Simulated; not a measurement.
**YbTl3 (Pm-3m): the equilibrium volume**

At what volume is YbTl3 (Pm-3m) free of pressure? The cell was built by placing the elements on the sites of a structure type; the runs don't test whether it is the stable form.

Program: an electronic-structure code. Level of theory: DFT PBE, scalar-relativistic, plane waves, PAW. These are calculated values, not measurements.

### 1 The starting structure

It takes space group Pm-3m (No. 221, cubic). The conventional cell has a = 4.628 Å, b = 4.628 Å, c = 4.628 Å, α = 90.00°, β = 90.00°, γ = 90.00°. Yb (site symmetry m-3m) has 12 Tl at 3.27 Å in its first shell of neighbours. Around Tl (site symmetry 4/mmm) lie 4 Yb at 3.27 Å and 8 Tl at 3.27 Å.

As a file:

```xyz
4
Lattice="4.6283 0.0000 0.0000 0.0000 4.6283 0.0000 0.0000 0.0000 4.6283" Properties=species:S:1:pos:R:3 pbc="T T T"
Yb    0.0000    0.0000    0.0000
Tl    0.0000    2.3142    2.3142
Tl    2.3142    2.3142    0.0000
Tl    2.3142    0.0000    2.3142
```

### 2 The first run (PBE, 4×4×4 mesh)

Contents of input.yaml:

```yaml
crystal:
  lattice:
    - [4.6283261, 0.0, 0.0]
    - [0.0, 4.6283261, 0.0]
    - [0.0, 0.0, 4.6283261]
  atoms:
    - { symbol: Yb, position: [0.0, 0.0, 0.0] }
    - { symbol: Tl, position: [0.0, 0.5, 0.5] }
    - { symbol: Tl, position: [0.5, 0.5, 0.0] }
    - { symbol: Tl, position: [0.5, 0.0, 0.5] }
basis:
  ecutwfc: 420
kpoints:
  mp_grid: { grid: [4, 4, 4] }
hamiltonian:
  xc: pbe
scf:
  occupations: { method: gaussian, width: 0.1 }
output:
  forces: true
  stress: true
  eigenvalues: true
```

Command:

```sh
$ dft run input.yaml --threads 8 --pin off --max-ram 14336MiB --backend cpu --events-out ev --progress --plain --runs-dir out
```

Log, cut to the lines that bear on the results:

```text
Warning: RAYON_NUM_THREADS=8 ignored (pool sized by the plan → 8); use --threads N
[...]
Pseudopotentials: kind: paw
Pseudopotential: Yb, paw, valence charge 24, recommended cutoff 420 eV (normal), Yb.paw
Pseudopotential: Tl, paw, valence charge 13, recommended cutoff 420 eV (normal), Tl.paw
Functional definition: PBE
[...]
Crystal: 4 atoms, lattice volume = 99.145 Å³
Basis set: ecut = 420 eV, 1935 PW (Γ), exchange–correlation on 64×64×64 points (8 copies of the dense FFT grid, shifted against one another)
Bands: 38, of which v1, the nominal top of the filled ones, is band 32 counted from 1 (31 counted from 0)
Symmetry: 48 space group operations
Space group: Pm-3m (ITA 221), of the structure as read, at distance tolerance 4.6e-5 Å
k-points: 10 of 64
[...]
SCF iter   1: F=—  HF=-48128.112673 eV  |F-HF|=—  |Δ(HF+E_count)|=         —  Δρ=1.04e-2  dr2=1.21e-1  ethr=1.77e-3  ⟨swp⟩=7.0  Hψ=1531  notcnv=0
[...]
SCF iter   8: F=-48128.100838 eV  HF=-48128.100838 eV  |F-HF|=4.03e-9  |Δ(HF+E_count)|=   3.99e-8  Δρ=3.98e-6  dr2=2.39e-8  ethr=1.59e-10  ⟨swp⟩=10.2  Hψ=2063  notcnv=0
[...]
SCF converged after 8 iterations
Free energy (F): -48128.100838 eV
[...]
E sigma→0 (E₀):  -48128.084309 eV
Entropy (-TS):   -0.033059 eV (-8.265 meV/atom)
Fermi energy:    13.245350 eV
[...]
--- Forces (eV/Å), atoms counted from 1 ---
  atom   1  Yb    -0.00000000     0.00000000    -0.00000000
  atom   2  Tl     0.00000000    -0.00000000    -0.00000000
  atom   3  Tl     0.00000000    -0.00000000     0.00000000
  atom   4  Tl     0.00000000    -0.00000000     0.00000000
[...]
--- Stress (GPa, compression-positive) ---
        6.508924       0.000000       0.000000
        0.000000       6.508924       0.000000
        0.000000       0.000000       6.508924
  P = ⅓ Tr σ = 6.5089 GPa (65.089 kbar)
--- Band table (eV; the first three rows and the last of 10) ---
[...]
```

Run time: 1.1 s. Hardware: 8 threads of Arm Neoverse V1, shared host; peak memory 0.46 GiB.

Read off: volume 24.786 Å³/atom, pressure 6.51 GPa, no gap.

### 3 Relaxing cell and atoms

input.yaml: that of step 2 with these lines changed.

```diff
@@ -13,3 +13,3 @@
 kpoints:
-  mp_grid: { grid: [4, 4, 4] }
+  mp_grid: { grid: [8, 8, 8] }
 hamiltonian:
@@ -17,3 +17,3 @@
 scf:
-  occupations: { method: gaussian, width: 0.1 }
+  occupations: { method: gaussian, width: 0.05 }
 output:
@@ -22 +22,6 @@
   eigenvalues: true
+relax:
+  adjacent_minimum: "off"
+  f_tol: 0.005
+  max_steps: 80
+  cell: { stress_tol: 0.05 }
```

Command:

```sh
$ dft run input.yaml --threads 8 --pin off --max-ram 14336MiB --backend cpu --events-out ev --progress --plain --runs-dir out
```

Log:

```text
Warning: RAYON_NUM_THREADS=8 ignored (pool sized by the plan → 8); use --threads N
Engine: dft, aarch64-unknown-linux-gnu
[... 4 set-up lines as earlier in the session ...]
  parameter kappa = 0.804
  parameter beta = 0.06672455060314922
  exchange = pbe_x(kappa = kappa, mu = beta*pi^2/3)
  correlation = pbe_c(beta = beta)
Crystal: 4 atoms, lattice volume = 99.145 Å³
Basis set: ecut = 420 eV, 1935 PW (Γ), exchange–correlation on 64×64×64 points (8 copies of the dense FFT grid, shifted against one another)
Bands: 38, of which v1, the nominal top of the filled ones, is band 32 counted from 1 (31 counted from 0)
[... 2 set-up lines as earlier in the session ...]
k-points: 35 of 512
Non-local potential: Yb, projectors of the file, l = 0: 3, l = 1: 2, l = 2: 2, l = 3: 3
Non-local potential: Tl, projectors of the file, l = 0: 2, l = 1: 2, l = 2: 2, l = 3: 1
PAW form: soft (Blöchl's): semilocal exchange-correlation on the pseudo side does not see the compensation charge
PAW one-centre angular grid: Yb, 590 points (default); XC on 64 Gauss nodes
PAW one-centre angular grid: Tl, 590 points (default); XC on 64 Gauss nodes
Initial density: superposition of atomic densities (neutral atoms: chi_scale 0, normalization atom), corrected by the library's trained network
Initial wavefunctions: pseudopotential atomic-orbital guess
Functional: x = pbe(κ = 0.804, μ = 0.2195149727645171), c = pbe(β = 0.06672455060314922)
SCF iter   1: F=—  HF=-48128.072252 eV  |F-HF|=—  |Δ(HF+E_count)|=         —  Δρ=1.15e-2  dr2=1.62e-1  ethr=1.77e-3  ⟨swp⟩=7.2  Hψ=5501  notcnv=0  defer=1
preconditioner: auto → Kerker (q_TF=auto, 2.530 Å⁻¹)  [metal: Δε(μ)=0.068 eV  Ē_g=11.862 eV  σ=0.050 eV  W_gap=0.49  n_scr=26 (ndim 8)  ℏωp=29.1 eV  f_vac=0.000  D(μ)=1.86/eV (n_scr^D=6)]
SCF iter   2: F=—  HF=-48128.058538 eV  |F-HF|=—  |Δ(HF+E_count)|=   1.37e-2  Δρ=3.95e-3  dr2=3.09e-2  ethr=2.58e-4  ⟨swp⟩=2.2  Hψ=2403  notcnv=0  defer=23
SCF iter   3: F=—  HF=-48128.053235 eV  |F-HF|=—  |Δ(HF+E_count)|=   5.30e-3  Δρ=1.37e-3  dr2=6.76e-3  ethr=4.91e-5  ⟨swp⟩=1.6  Hψ=1575  notcnv=0  defer=27
SCF iter   4: F=—  HF=-48128.052217 eV  |F-HF|=—  |Δ(HF+E_count)|=   1.02e-3  Δρ=6.56e-4  dr2=8.04e-4  ethr=1.07e-5  ⟨swp⟩=2.0  Hψ=1704  notcnv=0  defer=27
SCF iter   5: F=—  HF=-48128.052087 eV  |F-HF|=—  |Δ(HF+E_count)|=   1.30e-4  Δρ=1.78e-4  dr2=7.68e-5  ethr=1.28e-6  ⟨swp⟩=2.7  Hψ=2269  notcnv=0  defer=27
SCF iter   6: F=—  HF=-48128.052102 eV  |F-HF|=—  |Δ(HF+E_count)|=   1.50e-5  Δρ=8.31e-5  dr2=4.18e-6  ethr=1.22e-7  ⟨swp⟩=2.0  Hψ=2385  notcnv=0  defer=30
SCF iter   7: F=—  HF=-48128.052101 eV  |F-HF|=—  |Δ(HF+E_count)|=   1.50e-6  Δρ=1.98e-5  dr2=3.71e-7  ethr=6.64e-9  ⟨swp⟩=2.6  Hψ=2403  notcnv=0  defer=30
SCF iter   8: F=—  HF=-48128.052101 eV  |F-HF|=—  |Δ(HF+E_count)|=   5.55e-8  Δρ=9.08e-6  dr2=9.00e-8  ethr=1.59e-10  ⟨swp⟩=10.9  Hψ=7832  notcnv=0
SCF iter   9: F=-48128.052101 eV  HF=-48128.052101 eV  |F-HF|=1.12e-9  |Δ(HF+E_count)|=   6.85e-9  Δρ=1.65e-6  dr2=3.17e-9  ethr=1.43e-10  ⟨swp⟩=4.9  Hψ=5032  notcnv=0
SCF 1 converged in 9 iterations: F = -48128.052101 eV  dr2 = 3.17e-9
relax step   1: F+E_penalty+E_count = -48128.05210069 eV  Δ(F+E_penalty+E_count) = +0.000e0 eV  max|allowed force component| = 2.422e-28 eV/Å  Δτ_max = 0.0000 Å  P = +6.474 GPa  Ω = 99.145 Å³  (9 SCF iters, dr2 threshold 1.00e-7 eV, accepted)
Crystal: 4 atoms, lattice volume = 114.364 Å³
Basis set: ecut = 420 eV, 2205 PW (Γ), exchange–correlation on 64×64×64 points (8 copies of the dense FFT grid, shifted against one another)
Initial density: handed on by an earlier stage of this run
Initial wavefunctions: those handed on with the density
iter 1 solved again at ethr=2.87e-4 eV; its pass at ethr=3.10e-3 eV (dr2=1.81e-1 eV) is discarded
SCF iter   1: F=—  HF=-48128.350914 eV  |F-HF|=—  |Δ(HF+E_count)|=         —  Δρ=1.27e-2  dr2=1.70e-1  ethr=2.87e-4  ⟨swp⟩=2.0  Hψ=9291  notcnv=0
preconditioner: auto → Kerker (q_TF=auto, 2.470 Å⁻¹)  [metal: Δε(μ)=0.008 eV  Ē_g=11.578 eV  σ=0.050 eV  W_gap=0.09  n_scr=26 (ndim 8)  ℏωp=27.1 eV  f_vac=0.000  D(μ)=4.54/eV (n_scr^D=32)]
SCF iter   2: F=—  HF=-48128.313219 eV  |F-HF|=—  |Δ(HF+E_count)|=   3.77e-2  Δρ=4.90e-3  dr2=5.77e-2  ethr=2.70e-4  ⟨swp⟩=2.9  Hψ=1956  notcnv=0
SCF iter   3: F=—  HF=-48128.303167 eV  |F-HF|=—  |Δ(HF+E_count)|=   1.01e-2  Δρ=2.02e-3  dr2=1.05e-2  ethr=9.17e-5  ⟨swp⟩=2.6  Hψ=2507  notcnv=0
SCF iter   4: F=—  HF=-48128.301056 eV  |F-HF|=—  |Δ(HF+E_count)|=   2.11e-3  Δρ=8.27e-4  dr2=2.91e-3  ethr=1.67e-5  ⟨swp⟩=2.8  Hψ=2109  notcnv=0
SCF iter   5: F=—  HF=-48128.300260 eV  |F-HF|=—  |Δ(HF+E_count)|=   7.96e-4  Δρ=2.60e-4  dr2=2.41e-4  ethr=4.62e-6  ⟨swp⟩=3.0  Hψ=2618  notcnv=0
SCF iter   6: F=—  HF=-48128.300246 eV  |F-HF|=—  |Δ(HF+E_count)|=   1.41e-5  Δρ=9.90e-5  dr2=1.33e-5  ethr=3.82e-7  ⟨swp⟩=2.9  Hψ=2671  notcnv=0
SCF iter   7: F=—  HF=-48128.300246 eV  |F-HF|=—  |Δ(HF+E_count)|=   4.41e-7  Δρ=2.62e-5  dr2=8.53e-7  ethr=2.11e-8  ⟨swp⟩=2.5  Hψ=2514  notcnv=0
SCF iter   8: F=—  HF=-48128.300246 eV  |F-HF|=—  |Δ(HF+E_count)|=   1.79e-7  Δρ=2.99e-5  dr2=9.64e-7  ethr=6.35e-10  ⟨swp⟩=9.7  Hψ=8096  notcnv=0
SCF iter   9: F=-48128.300246 eV  HF=-48128.300246 eV  |F-HF|=3.73e-8  |Δ(HF+E_count)|=   2.61e-7  Δρ=3.13e-6  dr2=1.48e-8  ethr=6.35e-10  ⟨swp⟩=5.3  Hψ=6654  notcnv=0
SCF 2 converged in 9 iterations: F = -48128.300246 eV  dr2 = 1.48e-8
relax step   2: F+E_penalty+E_count = -48128.30024568 eV  Δ(F+E_penalty+E_count) = -2.481e-1 eV  max|allowed force component| = 8.875e-29 eV/Å  Δτ_max = 0.0000 Å  P = -0.212 GPa  Ω = 114.364 Å³  energy of the carried Pulay correction = -4.898e-3 eV  (9 SCF iters, dr2 threshold 4.00e-7 eV, accepted)
Crystal: 4 atoms, lattice volume = 113.809 Å³
iter 1 solved again at ethr=6.11e-7 eV; its pass at ethr=3.10e-3 eV (dr2=3.85e-4 eV) is discarded
SCF iter   1: F=—  HF=-48128.300929 eV  |F-HF|=—  |Δ(HF+E_count)|=         —  Δρ=3.73e-4  dr2=1.46e-4  ethr=6.11e-7  ⟨swp⟩=3.0  Hψ=6944  notcnv=0
preconditioner: auto → Kerker (q_TF=auto, 2.472 Å⁻¹)  [metal: Δε(μ)=0.029 eV  Ē_g=11.415 eV  σ=0.050 eV  W_gap=0.31  n_scr=26 (ndim 8)  ℏωp=27.2 eV  f_vac=0.000  D(μ)=3.27/eV (n_scr^D=26)]
SCF iter   2: F=—  HF=-48128.300896 eV  |F-HF|=—  |Δ(HF+E_count)|=   3.24e-5  Δρ=1.79e-4  dr2=4.76e-5  ethr=2.32e-7  ⟨swp⟩=2.1  Hψ=2444  notcnv=0
SCF iter   3: F=—  HF=-48128.300873 eV  |F-HF|=—  |Δ(HF+E_count)|=   2.32e-5  Δρ=4.08e-5  dr2=4.49e-6  ethr=7.55e-8  ⟨swp⟩=2.9  Hψ=2690  notcnv=0
SCF iter   4: F=—  HF=-48128.300872 eV  |F-HF|=—  |Δ(HF+E_count)|=   1.25e-6  Δρ=1.72e-5  dr2=6.17e-7  ethr=7.13e-9  ⟨swp⟩=2.1  Hψ=2405  notcnv=0
SCF iter   5: F=—  HF=-48128.300872 eV  |F-HF|=—  |Δ(HF+E_count)|=   1.65e-7  Δρ=1.02e-5  dr2=1.20e-7  ethr=9.79e-10  ⟨swp⟩=2.8  Hψ=2681  notcnv=0
SCF iter   6: F=-48128.300872 eV  HF=-48128.300872 eV  |F-HF|=4.30e-9  |Δ(HF+E_count)|=  6.84e-10  Δρ=1.69e-6  dr2=7.28e-9  ethr=1.79e-10  ⟨swp⟩=7.1  Hψ=6861  notcnv=0
SCF 3 converged in 6 iterations: F = -48128.300872 eV  dr2 = 7.28e-9
relax step   3: F+E_penalty+E_count = -48128.30087172 eV  Δ(F+E_penalty+E_count) = -6.260e-4 eV  max|allowed force component| = 1.857e-29 eV/Å  Δτ_max = 0.0000 Å  P = -0.057 GPa  Ω = 113.809 Å³  energy of the carried Pulay correction = -4.739e-3 eV  (6 SCF iters, dr2 threshold 1.13e-7 eV, accepted)
Crystal: 4 atoms, lattice volume = 113.619 Å³
iter 1 solved again at ethr=7.42e-8 eV; its pass at ethr=3.10e-3 eV (dr2=4.68e-5 eV) is discarded
SCF iter   1: F=—  HF=-48128.300971 eV  |F-HF|=—  |Δ(HF+E_count)|=         —  Δρ=1.29e-4  dr2=1.77e-5  ethr=7.42e-8  ⟨swp⟩=3.0  Hψ=6867  notcnv=0
preconditioner: auto → Kerker (q_TF=auto, 2.473 Å⁻¹)  [metal: Δε(μ)=0.029 eV  Ē_g=11.423 eV  σ=0.050 eV  W_gap=0.31  n_scr=26 (ndim 8)  ℏωp=27.2 eV  f_vac=0.000  D(μ)=3.23/eV (n_scr^D=26)]
SCF iter   2: F=—  HF=-48128.300967 eV  |F-HF|=—  |Δ(HF+E_count)|=   3.26e-6  Δρ=6.22e-5  dr2=5.85e-6  ethr=2.80e-8  ⟨swp⟩=2.0  Hψ=2389  notcnv=0
SCF iter   3: F=—  HF=-48128.300962 eV  |F-HF|=—  |Δ(HF+E_count)|=   5.54e-6  Δρ=1.41e-5  dr2=5.57e-7  ethr=9.28e-9  ⟨swp⟩=2.8  Hψ=2662  notcnv=0
SCF iter   4: F=—  HF=-48128.300962 eV  |F-HF|=—  |Δ(HF+E_count)|=   1.60e-7  Δρ=5.21e-6  dr2=7.89e-8  ethr=8.83e-10  ⟨swp⟩=2.1  Hψ=2455  notcnv=0
SCF iter   5: F=—  HF=-48128.300962 eV  |F-HF|=—  |Δ(HF+E_count)|=   2.07e-8  Δρ=3.95e-6  dr2=1.66e-8  ethr=1.25e-10  ⟨swp⟩=2.9  Hψ=2690  notcnv=0
SCF iter   6: F=-48128.300962 eV  HF=-48128.300962 eV  |F-HF|=1.05e-9  |Δ(HF+E_count)|=  1.46e-10  Δρ=4.55e-7  dr2=6.92e-10  ethr=1.28e-11  ⟨swp⟩=6.2  Hψ=6350  notcnv=0
SCF 4 converged in 6 iterations: F = -48128.300962 eV  dr2 = 6.92e-10
relax step   4: F+E_penalty+E_count = -48128.30096162 eV  Δ(F+E_penalty+E_count) = -8.991e-5 eV  max|allowed force component| = 1.681e-29 eV/Å  Δτ_max = 0.0000 Å  P = -0.002 GPa  Ω = 113.619 Å³  energy of the carried Pulay correction = -4.684e-3 eV  (6 SCF iters, dr2 threshold 8.06e-9 eV, accepted)
Basis set: ecut = 420 eV, 2205 PW (Γ), exchange–correlation on 72×72×72 points (8 copies of the dense FFT grid, shifted against one another)
Initial wavefunctions: pseudopotential atomic-orbital guess (no wavefunctions were taken with the density)
iter 1 solved again at ethr=3.07e-7 eV; its pass at ethr=3.10e-3 eV (dr2=1.93e-4 eV) is discarded
SCF iter   1: F=—  HF=-48128.305082 eV  |F-HF|=—  |Δ(HF+E_count)|=         —  Δρ=2.20e-4  dr2=1.03e-5  ethr=3.07e-7  ⟨swp⟩=3.7  Hψ=9609  notcnv=0
preconditioner: auto → Kerker (q_TF=auto, 2.473 Å⁻¹)  [metal: Δε(μ)=0.029 eV  Ē_g=11.425 eV  σ=0.050 eV  W_gap=0.31  n_scr=26 (ndim 8)  ℏωp=27.2 eV  f_vac=0.000  D(μ)=3.24/eV (n_scr^D=26)]
SCF iter   2: F=—  HF=-48128.305110 eV  |F-HF|=—  |Δ(HF+E_count)|=   2.73e-5  Δρ=1.22e-4  dr2=5.01e-6  ethr=1.63e-8  ⟨swp⟩=2.1  Hψ=2292  notcnv=0
SCF iter   3: F=—  HF=-48128.305118 eV  |F-HF|=—  |Δ(HF+E_count)|=   7.92e-6  Δρ=2.67e-5  dr2=1.12e-6  ethr=7.95e-9  ⟨swp⟩=2.0  Hψ=2438  notcnv=0
SCF iter   4: F=—  HF=-48128.305118 eV  |F-HF|=—  |Δ(HF+E_count)|=   2.93e-7  Δρ=6.92e-6  dr2=2.83e-8  ethr=1.78e-9  ⟨swp⟩=2.0  Hψ=2314  notcnv=0
SCF iter   5: F=—  HF=-48128.305118 eV  |F-HF|=—  |Δ(HF+E_count)|=   1.34e-8  Δρ=2.25e-6  dr2=2.89e-9  ethr=4.50e-11  ⟨swp⟩=2.0  Hψ=2345  notcnv=0
SCF iter   6: F=—  HF=-48128.305118 eV  |F-HF|=—  |Δ(HF+E_count)|=   1.03e-9  Δρ=2.91e-7  dr2=1.57e-10  ethr=4.59e-12  ⟨swp⟩=2.1  Hψ=2229  notcnv=0
SCF iter   7: F=-48128.305118 eV  HF=-48128.305118 eV  |F-HF|=0.00e0  |Δ(HF+E_count)|=  2.18e-11  Δρ=1.04e-7  dr2=2.17e-11  ethr=1.00e-12  ⟨swp⟩=5.6  Hψ=6180  notcnv=0
SCF 5 converged in 7 iterations: F = -48128.305118 eV  dr2 = 2.17e-11
relax step   5: F+E_penalty+E_count = -48128.30511794 eV  Δ(F+E_penalty+E_count) = -4.156e-3 eV  max|allowed force component| = 1.755e-29 eV/Å  Δτ_max = 0.0000 Å  P = -0.018 GPa  Ω = 113.619 Å³  stress off target by 1.76e-2 GPa  SCF on the basis re-selected at this cell (its energy is not comparable with the rows above)  (7 SCF iters)
basis re-selected at this cell: Δ(F+E_penalty+E_count) = -4.156e-3 eV, ΔP = -0.015 GPa vs the last step (what re-selecting the basis moved, of the pressure what is left beyond the Pulay correction that the steps carried, after the strain that the cell walked since its last selection, with what the two solves' SCF thresholds leave and, on support functions, any second-order correction that the steps lacked; it is no measure of the basis error at this ecutwfc). The dense FFT grid was sized anew with the basis: this SCF ran on 36×36×36 points, the steps before it on 32×32×32, so part of this shift can come from that change (see relax.cell in the input reference). This SCF's stress stands 1.76e-2 GPa from its target on what of the cell is left free (relax.cell.stress_tol is 5.00e-2 GPa) and its largest allowed force component is 1.76e-29 eV/Å (relax.f_tol is 5.00e-3 eV/Å): within both
SCF converged after 7 iterations
Free energy (F): -48128.305118 eV
Harris-Foulkes:  -48128.305118 eV  (|F-HF|=0.00e0)
Internal energy: -48128.301075 eV  (E = F + TS)
E sigma→0 (E₀):  -48128.303097 eV
Entropy (-TS):   -0.004043 eV (-1.011 meV/atom)
Fermi energy:    11.291885 eV
--- Per-component energies (eV) ---
  E_band       = 75.650044
  E_kinetic    = 1357.151334
  E_local      = -8983.824889  (includes V_loc(G=0)·N_el)
  E_nonlocal   = 1501.288332
  E_hartree    = 3768.331654
  E_xc         = -854.879965
  E_vxc        = -629.539982  (∫ρ·V_xc dr)
  E_paw        = -37849.512923  (= ΣΔE_a)
  E_vpaw       = -706.087993  (= ΣTr[D̂ρ^β])
  E_aug_tail   = 0.000104  (compensation charges beyond the density's cutoff)
  E_ewald      = -7066.854723
  E_smearing   = -0.004043  (= −TS)
  E_closure    = -0.000000  (closes the sum)
  Σ components = -48128.305118   (vs F -48128.305118, Δ=0.00e0)
--- Forces (eV/Å), atoms counted from 1 ---
  atom   1  Yb    -0.00000000     0.00000000    -0.00000000
  atom   2  Tl     0.00000000    -0.00000000    -0.00000000
  atom   3  Tl    -0.00000000     0.00000000     0.00000000
  atom   4  Tl    -0.00000000     0.00000000    -0.00000000
  max |Σ_I F_I| component: 3.08e-29 eV/Å
--- Stress (GPa, compression-positive) ---
       -0.017552      -0.000000      -0.000000
       -0.000000      -0.017552       0.000000
       -0.000000       0.000000      -0.017552
  P = ⅓ Tr σ = -0.0176 GPa (-0.176 kbar)
--- Band table (eV; the first three rows and the last of 35) ---
  k-point 0: bands = ["-40.2942", "-12.6773", "-12.6773", "-12.6773", "-0.4903", "-0.4800", "-0.4800", "-0.4800", "-0.2858", "-0.2858", "-0.0416", "-0.0416", "-0.0416", "0.1258", "0.1258", "0.2867", "0.3586", "0.3586", "0.3586", "1.8568", "7.4204", "7.4204", "10.1034", "10.1034", "10.1034", "10.9238", "10.9238", "10.9238", "10.9599", "11.0525", "11.0525", "11.0525", "13.8995", "14.8531", "14.8531", "14.8531", "14.9028", "14.9028"]
  k-point 1: bands = ["-40.2942", "-12.6795", "-12.6774", "-12.6774", "-0.4733", "-0.4678", "-0.4541", "-0.4541", "-0.2780", "-0.2640", "-0.0485", "-0.0397", "-0.0397", "0.1090", "0.1263", "0.2707", "0.3228", "0.3228", "0.3587", "1.9688", "6.8713", "7.4659", "10.1787", "10.1787", "10.4635", "10.9256", "10.9256", "10.9271", "10.9601", "11.0505", "11.0505", "11.0795", "13.6946", "14.2184", "14.2184", "14.2826", "14.8502", "14.9972"]
  k-point 2: bands = ["-40.2942", "-12.6847", "-12.6776", "-12.6776", "-0.4560", "-0.4067", "-0.3797", "-0.3797", "-0.2585", "-0.2046", "-0.0662", "-0.0361", "-0.0361", "0.0597", "0.1266", "0.2254", "0.2254", "0.2261", "0.3587", "2.3023", "5.8153", "7.5879", "10.3738", "10.3738", "10.8710", "10.9298", "10.9298", "10.9398", "10.9606", "11.0400", "11.0400", "11.3172", "12.5382", "13.6129", "13.6129", "14.7727", "14.8432", "15.7935"]
  k-point 34: bands = ["-40.2940", "-12.6863", "-12.6863", "-12.6863", "-0.3833", "-0.3555", "-0.3555", "-0.3555", "-0.2283", "-0.2283", "-0.2283", "0.0155", "0.0155", "0.0155", "0.0316", "0.0316", "0.2982", "0.2982", "0.2982", "5.6671", "5.6671", "5.6671", "8.3998", "9.3431", "9.3431", "9.3431", "10.9561", "10.9561", "10.9561", "10.9674", "10.9674", "10.9674", "10.9935", "12.7864", "15.6503", "15.6503", "16.3519", "16.3519"]
--- Relaxed structure (4 steps of the walk, 4 accepted, 1 SCFs on fresh bases) ---
  F+E_penalty+E_count = -48128.30511794 eV   max|allowed force component| = 1.755e-29 eV/Å   (the final SCF, on the basis selected at the relaxed cell)
  cell:  # Å, volume = 113.6190 Å³
    - [4.84339934654523, -5.697542752145573e-34, -4.895071941984224e-34]
    - [-5.697542752145573e-34, 4.84339934654523, 1.6049416203226965e-35]
    - [-4.895071941984224e-34, 1.6049416203226965e-35, 4.84339934654523]
  atoms:
    - { symbol: Yb, position: [-9.492692586276658e-35, 3.901106542309275e-35, 1.5604426169206826e-35] }
    - { symbol: Tl, position: [1.11398264596878e-34, 0.5, 0.5] }
    - { symbol: Tl, position: [0.5, 0.5, -1.2136775909405507e-35] }
    - { symbol: Tl, position: [0.5, -4.768019107267175e-35, 0.5] }
```

Run time: 6.9 s. Hardware: 8 threads of Arm Neoverse V1, shared host; peak memory 0.62 GiB.

The steps of the relaxation:

| step | energy from step 1 (meV/atom) | largest force component (eV/Å) | pressure (GPa) | volume (Å³/atom) |
| --- | --- | --- | --- | --- |
| 1 | 0.0 | 0.000 | 6.47 | 24.786 |
| 2 | -62.0 | 0.000 | -0.21 | 28.591 |
| 3 | -62.2 | 0.000 | -0.06 | 28.452 |
| 4 | -62.2 | 0.000 | 0.00 | 28.405 |
| 5 | -63.3 | 0.000 | -0.02 | 28.405 |

Step 1 is the start. Step 5 repeats the geometry before it on a plane-wave basis chosen anew for the final cell, which shifts the energy by -1.0 meV/atom.

This gives: volume 28.405 Å³/atom, pressure -0.02 GPa, a metal on this mesh.

[end of part 1 of 2]
